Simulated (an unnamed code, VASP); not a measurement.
Cr: VASP beside the unnamed code

INCAR

```
ALGO     = Normal         # electronic algorithm
EDIFF    = 1E-7           # SCF threshold, eV
ENCUT    = 520            # plane-wave cutoff, eV
GGA      = RP             # functional
ISIF     = 2              # what is computed and relaxed
ISMEAR   = -1             # smearing method
LASPH    = T              # aspherical terms in the spheres
LCHARG   = F              # write CHGCAR
LREAL    = F              # projectors in reciprocal space
LWAVE    = F              # write WAVECAR
NBANDS   = 12             # bands
NELM     = 60             # most SCF steps
PREC     = Accurate       # precision mode
SIGMA    = 0.1            # smearing width, eV
```

File KPOINTS:

```
k-points
0
Gamma
  15 15 15
```

File POSCAR:

```
Cr
1.0
    2.2929597910      0.0000000000      0.0000000000
    0.0000000000      2.2929597910      0.0000000000
    0.0000000000      0.0000000000      2.2929597910
Cr
1
Direct
    0.0000000000      0.0000000000      0.0000000000
```

Input for the unnamed code:

```yaml
crystal:
  lattice:
    - [2.292959791, 0.0, 0.0]
    - [0.0, 2.292959791, 0.0]
    - [0.0, 0.0, 2.292959791]
  atoms:
    - { symbol: Cr, position: [0.0, 0.0, 0.0] }
hamiltonian:
  xc: rpbe
  pseudopotentials:
    kind: paw
    paw:
      Cr: "pseudopotentials/Cr.paw"
basis:
  ecutwfc: 420
  fft_grid_basis: typed
kpoints:
  mp_grid: { grid: [15, 15, 15], shift: [0, 0, 0] }
magnetization:
  spin_polarized: false
scf:
  occupations: { method: fermi_dirac, width: 0.1 }
  lower_state_search: "off"
output:
  stress: true
```

Alike in both runs: task single point; functional RPBE; k mesh 15 × 15 × 15; occupations fermi-dirac, width 0.1 eV; no spin polarisation.

```csv
,VASP,unnamed code
version,VASP 6.6.1,unnamed code
potentials or method,"VASP PAW PBE potentials, release 64 (Cr_pv)","plane waves (420 eV) with PAW, scalar-relativistic"
plane-wave cutoff (eV),520,420
valence electrons in the cell,12,14
```

|  | VASP | unnamed code | unnamed code less VASP |
| --- | --- | --- | --- |
| pressure (GPa) | 18.2 | 18.2 | +0.01 |

The two sets of potentials don't hold the same shells in valence.

Caveats: so large a pressure means that the cell lies far from this level's equilibrium, or that cutoff or potentials fall short (VASP); the potentials were made for another functional, which shifts forces and pressure (VASP); the run has no spin polarisation. Spin polarisation is off, so any magnetic state and its effect on volume and gap are missing.
